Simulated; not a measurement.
## What a trial cell of SnPd2 relaxes into

Method: DFT PBE+D3(BJ), scalar-relativistic, plane waves, PAW. Cutoff 420 eV, Gaussian smearing, Γ-centred meshes. Cell and atoms relax first on a coarse mesh and then on a finer one. In between, the cell is made exact in the group found at 0.06 Å. In metals the finer mesh still leaves noise of several meV/atom or more. The steps can't lower the symmetry of their start. No spin polarisation in the relaxation; trial moments died out in a coarse test.

A trial structure of SnPd2 was built thus: sheets of the Te2Mo type stacked in turn (P-6m2, No. 187) (elements of the layers in order: SnPd2 (Te2Mo type), SnPd2 (Te2Mo type)). A sheet's type names the database crystal that the layer was cut from.

```yaml
crystal:
  lattice:
    - [3.11737, 0.00000, 0.00000]
    - [-1.55868, 2.69972, 0.00000]
    - [0.00000, 0.00000, 6.91098]
  atoms:
    - { symbol: Sn, position: [0.33333, 0.66667, 0.50000] }
    - { symbol: Pd, position: [0.66667, 0.33333, 0.76559] }
    - { symbol: Pd, position: [0.66667, 0.33333, 0.23441] }
```

The zero of energy is the elements' standard structures at the same level; no fitted shifts are applied. The references include grey tin.

**Question.** Where does the relaxation end?

**Answer.** The symmetry stays P-6m2 (No. 187). The volume per atom shrinks by 4.7 %, from 19.4 to 18.5 Å³. The shortest distance goes from 2.57 Å (Sn–Pd) to 2.62 Å (Pd–Pd). The energy falls by about 0.21 eV/atom (the start's value is from the coarse mesh). Conventional cell: a = 3.121 Å, c = 6.573 Å. Sn is surrounded by 6 Pd at 2.67 Å and 6 Sn at 3.12 Å; Pd is surrounded by 1 Pd at 2.62 Å, 3 Sn at 2.67 Å and 6 Pd at 3.12 Å.

```
Sn Pd
1.0
     3.12095    0.00000    0.00000
    -1.56047    2.70282    0.00000
     0.00000    0.00000    6.57272
Sn Pd
1 2
Direct
  0.33333 0.66667 0.50000
  0.66667 0.33333 0.80053
  0.66667 0.33333 0.19947
```

**Question.** Give its energy and gap.

**Answer.** The formation energy is −0.10 eV/atom and the gap on the 18×18×8 mesh of the 3-atom cell is 0 eV (a metal).

It lies below the elements, which doesn't yet make it stable against other compounds or structures.

The last run used Gaussian smearing of 0.10 eV. Symmetry constrained the relaxation, so the result can be a saddle point.

Wall time of the runs with 3 atoms in the input, where recorded: PBE+D3(BJ) single point (2 runs), 2.5 to 8.9 s each; PBE+D3(BJ) cell relaxation (2 runs), 20 s to 2.2 min each. They ran on one thread of Intel Xeon at 2.7 GHz. Launch command: `dft run input.yaml --threads 1 --pin off --max-ram 2560MiB --backend cpu --events-out ev --progress --plain --runs-dir out`. The times give a sense of scale, and aren't a controlled comparison. The hosts were shared, so the times are rough. The program was a development build.
